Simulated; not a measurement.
**RbPd: convergence with n extra bands**

Input of the first run (n extra bands 1); the others differ in this setting and in those tied to it:

The input input.yaml:

```yaml
crystal:
  lattice:
    - [0.0, 3.09676194, 3.09676194]
    - [3.09676194, 0.0, 3.09676194]
    - [3.09676194, 3.09676194, 0.0]
  atoms:
    - { symbol: Rb, position: [0.5, 0.5, 0.5] }
    - { symbol: Pd, position: [0.0, 0.0, 0.0] }
hamiltonian:
  xc: pbe
  pseudopotentials: { kind: nc_fr, accuracy: standard }
magnetization:
  noncollinear: true
  spin_orbit: true
kpoints:
  mp_grid: { grid: [6, 6, 6] }
scf:
  occupations: { method: gaussian, width: 0.1 }
  n_extra_bands: 1
output:
  forces: true
  stress: true
  eigenvalues: true
```

Potentials or basis: PseudoDojo standard (PBE files).

Run with:

```sh
$ dft run input.yaml --threads 2 --pin off --max-ram 5632MiB --backend cpu --events-out ev --progress --plain --runs-dir out
```

The cell was built by a generator and needn't be a form met in nature.

Hardware: 2 threads of Arm Neoverse V1 (shared host).

| n extra bands | energy less the tightest run, at zero smearing (meV/atom) | SCF cycles | CPU time (s) | peak memory (GiB) |
| --- | --- | --- | --- | --- |
| 1 | 0.00 | 9 | 22 | 0.67 |
| 2 | 0.00 | 10 | 26 | 0.67 |
| 4 | 0.00 | 10 | 29 | 0.68 |
| 8 | 0.00 | 10 | 33 | 0.69 |
| 16 | 0.00 | 10 | 37 | 0.73 |
| 32 | 0.00 | 10 | 46 | 0.83 |

Against the tightest run, the energy stays within 1 meV/atom from 1 on. The tightest run that finished is the yardstick and may itself not be fully converged.
